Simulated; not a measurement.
# CrB: the effect of Hubbard term

The system is CrB.

```xyz
2
Lattice="0.0000 2.0797 2.0797 2.0797 0.0000 2.0797 2.0797 2.0797 0.0000" Properties=species:S:1:pos:R:3 pbc="T T T"
Cr    2.0797    2.0797    2.0797
B     0.0000    0.0000    0.0000
```

The cell was built by a generator and needn't be a form met in nature.

Alike in all runs:

| Quantity | Value |
| --- | --- |
| Program | unnamed code |
| Task | band structure |
| Functional | r2SCAN |
| Potentials or basis | built-in PAW |
| Cutoff | 500 eV (not typed: the program's choice for these potentials) |
| k mesh | 11 × 11 × 11 |
| Occupations | fermi-dirac, width 0.05 eV |
| Spin | collinear spin, ferromagnetic start |
| Starting moments | [3.0, 0.0] μB |
| Path | [["G", "X", "W", "K", "G", "L", "U", "W", "L", "K"], ["U", "X"]] |
| Points for each segment of the path | 14 |
| Hubbard projectors | ortho-atomic (the default) |
| Double counting | fll (the default) |

```csv
Hubbard term,pressure (GPa),moment (μB)
none,-1.3,0.61
Cr d U = 1 eV,?,?
Cr d U = 5 eV,39.5,2.22
Cr d U = 6 eV,51.2,2.55
Cr d U = 8 eV,66.6,2.84
```

Task: What does the run with Hubbard term Cr d U = 1 eV give?

Result: Pressure 4.7 GPa; moment 1.05 μB.

Worked out: A parabola through the other rows of the pressure, of slope 8.34 GPa per eV there, gives 6.9 GPa, against the run's 4.7. A parabola through the other rows of the moment, of slope 0.382 μB per eV there, gives 1.01 μB, against the run's 1.05.

Caveats: the magnetic or orbital state may not be the lowest; a cell with one magnetic atom can't hold antiferromagnetic order, which such compounds often take; the PAW data sets come from PBE, with cores solved anew for the run's functional, which leaves a small shift of forces and pressure; the U is typed as a test and isn't derived for this compound (some runs); the pressure on the cell as given is tens of GPa (some runs).

Wall times with 2 atoms in the input: r2SCAN band structure, 10 s; r2SCAN+U band structure (4 runs), 8 s to 2.5 min each. They ran on 2 threads of Arm Neoverse V1. Launch command: `dft run input.yaml --threads 2 --pin off --max-ram 5632MiB --backend cpu --events-out ev --progress --plain --runs-dir out`. The times give a sense of scale, and aren't a controlled comparison. The hosts were shared, so the times are rough. The program was a development build.
